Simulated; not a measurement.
**Formation energy of PbFCl-type ZrGeSe**

The computed numbers are results of r²SCAN, scalar-relativistic (no spin polarisation) in a plane-wave PAW code at 500 eV, 8×8×4 k-mesh, Gaussian smearing of 0.05 eV. The datasets are the program's generated set soft_2.

The start was a prototype's sites filled with these elements; the Crystallography Open Database holds the compound in this structure.

It takes space group P4/nmm (No. 129, tetragonal). The conventional cell has a = 3.716 Å, b = 3.716 Å, c = 8.384 Å, α = 90.00°, β = 90.00°, γ = 90.00°. Around Zr (site symmetry 4mm) lie 5 Se at 2.80 to 3.04 Å and 4 Ge at 2.87 Å. Around Ge (site symmetry -4m2) lie 4 Ge at 2.63 Å and 4 Zr at 2.87 Å. Se (site symmetry 4mm) has 5 Zr at 2.80 to 3.04 Å as nearest neighbours. (Neighbours are counted to 15 % beyond the shortest distance.)

The elements were computed in their standard states with the same datasets, cutoff and functional. Total energies depend on the potentials used, so only differences within one code and one set of settings carry meaning.

Energy of the relaxed cell (6 atoms, smearing extrapolated to zero): -27959.196 eV. Elements, in eV/atom: Zr -4195.023, Ge -4302.907, Se -5478.127.

Task: What is the formation energy?

Result: [-27959.196 − (2 × -4195.023 + 2 × -4302.907 + 2 × -5478.127)] / 6 = -1.18 eV/atom, or -114 kJ per mole of atoms.

The value is for 0 K, without zero-point energy. Uncorrected semilocal values for oxides, chalcogenides and halides often miss by tenths of an eV an atom. A negative value shows stability against the elements alone, not against other compounds or structures.

The r2SCAN single point behind this (6 atoms in its input) needed 42 s of wall time on 4 threads of Arm Neoverse V2, with a peak memory of 1.2 GiB. Command: `dft run input.yaml --threads 4 --pin off --max-ram 7168MiB --backend cpu --events-out ev --progress --plain --runs-dir out`. The host was shared, so the time is rough. The program was a development build.
